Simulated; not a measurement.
# Y3ScO6 (R3) at 2 levels of theory

One geometry, relaxed with PBE; plane waves with PAW potentials, scalar-relativistic. No spin polarisation. Gaps are the least over mesh and band path; pressure is positive in compression.

```yaml
crystal:
  lattice:
    - [2.84748, 1.64399, 4.97490]
    - [-2.84748, 1.64399, 4.97490]
    - [0.00000, -3.28798, 4.97490]
  atoms:
    - { symbol: Y, position: [0.85875, 0.85875, 0.85875] }
    - { symbol: Y, position: [0.64123, 0.64123, 0.64123] }
    - { symbol: Y, position: [0.13882, 0.13882, 0.13882] }
    - { symbol: Sc, position: [0.35362, 0.35362, 0.35362] }
    - { symbol: O, position: [0.46023, 0.06455, 0.72412] }
    - { symbol: O, position: [0.24537, 0.54292, 0.97038] }
    - { symbol: O, position: [0.97038, 0.24537, 0.54292] }
    - { symbol: O, position: [0.06455, 0.72412, 0.46023] }
    - { symbol: O, position: [0.72412, 0.46023, 0.06455] }
    - { symbol: O, position: [0.54292, 0.97038, 0.24537] }
```

```
level  cutoff (eV)  k mesh  gap (eV)  pressure (GPa)
  PBE          420   6×6×6      4.60             0.0
```

Problem. What comes out on the same cell with r2SCAN?

Solution.
```
 level  cutoff (eV)  k mesh  gap (eV)  pressure (GPa)
r2SCAN          500   6×6×6      5.13            -2.4
```

It was reached by relaxing an invented guess, and it needn't be the stable form of this composition.

Wall time of the runs with 10 atoms in the input, where recorded: PBE cell relaxation, 44 s; PBE single point, 90 s; r2SCAN single point, 96 s. They ran on 4 threads of Intel Xeon at 2.7 GHz. The times give a sense of scale, and aren't a controlled comparison. The hosts were shared, and the program was a development build.
